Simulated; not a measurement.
Level of theory: DFT PBE, scalar-relativistic, plane waves, PAW. Cutoff 420 eV, Γ-centred meshes of about 0.25 Å⁻¹ or finer for metals and 0.3 Å⁻¹ for insulators (2π included), Gaussian smearing. No spin polarisation.

All energies are static (0 K, no zero-point motion).

Two relaxed structures of Cu3B:

1.

```cif
data_structure
_symmetry_space_group_name_H-M 'P-3m1'
_symmetry_Int_Tables_number 164
_cell_length_a 3.6186
_cell_length_b 3.6186
_cell_length_c 4.1415
_cell_angle_alpha 90.000
_cell_angle_beta 90.000
_cell_angle_gamma 120.000
_cell_volume 46.97
loop_
_atom_site_label
_atom_site_type_symbol
_atom_site_symmetry_multiplicity
_atom_site_Wyckoff_symbol
_atom_site_fract_x
_atom_site_fract_y
_atom_site_fract_z
_atom_site_occupancy
Cu1 Cu 1 a 0.00000 0.00000 0.00000 1
Cu2 Cu 2 d 0.66667 0.33333 0.34368 1
B1 B 1 b 0.00000 0.00000 0.50000 1
```

2.

```cif
data_structure
_symmetry_space_group_name_H-M 'Pmmn:1'
_symmetry_Int_Tables_number 59
_cell_length_a 3.6934
_cell_length_b 4.8355
_cell_length_c 4.7791
_cell_angle_alpha 90.000
_cell_angle_beta 90.000
_cell_angle_gamma 90.000
_cell_volume 85.35
loop_
_atom_site_label
_atom_site_type_symbol
_atom_site_symmetry_multiplicity
_atom_site_Wyckoff_symbol
_atom_site_fract_x
_atom_site_fract_y
_atom_site_fract_z
_atom_site_occupancy
Cu1 Cu 4 e 0.00000 0.25559 0.84342 1
Cu2 Cu 2 b 0.50000 0.00000 0.59960 1
B1 B 2 a 0.00000 0.00000 0.24390 1
```

Question: Which would you expect to be lower, and how large is the difference?

Answer: Cell 1 is lower, by 28 meV/atom. Cell 1 has space group P-3m1 (No. 164), 11.7 Å³/atom and no gap on its mesh; cell 2 has Cu and B ordered on hcp sites, space group Pmmn (No. 59), 10.7 Å³/atom and no gap. Counting Cu atoms around B (those within 1.25 times the shortest such distance or 1.15 times the sum of covalent radii; a plus sign parts nearer from farther groups), cell 1 has B 8 and cell 2 has B 6+4. The lower one is the more open, so pressure narrows the difference. Even the lower one lies +0.34 eV/atom against the reference forms of the elements (uncorrected), so neither is stable at this level. Both come from trial cells of a structure search, whose lowest cell (P-6m2, 10.6 Å³/atom) lies 47 meV/atom below the lower of the two.

The k mesh leaves some 4 meV/atom of noise in the energy of each metallic cell. Cells relaxed within their symmetry can be saddle points. Some types were kept out of the candidates beforehand, so the set may lack a known form.

Time and hardware: 3 of the runs behind this (PBE cell relaxation; inputs of 4 to 8 atoms) needed 2.2 to 8.2 min of wall time each, on one thread of Intel Xeon at 2.5 GHz (Skylake/Cascade Lake). Launch command: `dft run input.yaml --threads 1 --pin off --max-ram 2560MiB --backend cpu --events-out ev --progress --plain --runs-dir out`. The hosts were shared with other jobs. The program was a development build.
